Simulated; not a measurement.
# Core-level photoemission in Ca2P2H4O9

Cell: a structure deposited in the COD, its atoms then relaxed with PBE in this cell; a hole's nearest image is 6.7 Å away.

Space group P-1 (No. 2); a = 6.6910, b = 7.3650, c = 8.2870 Å, α = 84.99°, β = 77.04°, γ = 72.73°.

```csv
site,Wyckoff,site symmetry,x,y,z
Ca1,2i,1,0.6896,0.7506,0.5075
Ca3,2i,1,0.7359,0.1425,0.7589
H5,2i,1,0.6980,0.5886,0.1359
H7,2i,1,0.6724,0.7738,0.0236
H9,2i,1,0.6779,0.5549,0.8596
H11,2i,1,0.9020,0.4863,0.7434
P13,2i,1,0.7408,0.0084,0.1882
P15,2i,1,0.8352,0.2886,0.3538
O17,2i,1,0.8250,0.4988,0.3142
O19,2i,1,0.7485,0.9788,0.0077
O21,2i,1,0.7484,0.4989,0.7490
O23,2i,1,0.6086,0.6664,0.0601
O25,2i,1,0.7756,0.2185,0.1924
O27,2i,1,0.6594,0.2629,0.5011
O29,2i,1,0.9116,0.8634,0.2654
O31,2i,1,0.5209,0.0113,0.3013
O33,2i,1,0.0602,0.1695,0.3694
```

One atom of each set is listed.

Level of theory: DFT, PBE, plane waves and PAW, scalar-relativistic, 420 eV cutoff, Γ-centred 3×3×3 k-points, fixed occupations.

Each value is a total-energy difference between the cell with one core hole and the ground state (ΔSCF), counted from the top of the valence band. The valence electrons get no spin in the cell with the hole, so they can't polarise against the unpaired core electron; that puts absolute values high, by some tenths of an eV and in some cases by about 1 eV. The periodic images are corrected with the calculated ε∞ = 2.64, 2.58, 2.60.

(1) What binding energies does the calculation give for Ca 2p, P 2p?

The program doubts some values: the potential far from the hole hasn't levelled off. Shifts between sites are good to a few tenths of an eV; absolute PBE values can be off by an eV or more. Multiplets, satellites and widths aren't calculated.

The run took 5.4 min of wall time (5.3 min of CPU time) and 0.95 GiB at its peak, on 1 thread of Intel Xeon 6975P-C (Granite Rapids) (x86_64; 48 cores open to the job, memory cap 3.0 GiB, no GPU), a shared host with a load of 0.5 a core.

Answers

(1) 

| line | atom | first shell | E_B (eV) | shift from the lowest of its kind (eV) | j = l + ½ / j = l − ½ (eV) |
| --- | --- | --- | --- | --- | --- |
| Ca 2p | 1 | 7 O at 2.36–2.62 Å | 344.3 | 0.21 | 343.1 / 346.7 |
| Ca 2p | 3 | 7 O at 2.30–2.64 Å | 344.1 | 0.00 | 342.9 / 346.5 |
| P 2p | 13 | 4 O at 1.52–1.64 Å | 131.1 | 0.00 | 130.9 / 131.7 |
| P 2p | 15 | 4 O at 1.53–1.64 Å | 131.1 | 0.00 | 130.9 / 131.7 |

For p, d and f shells E_B is the weighted mean of the two lines, whose splitting comes from the free atom's Dirac orbitals.
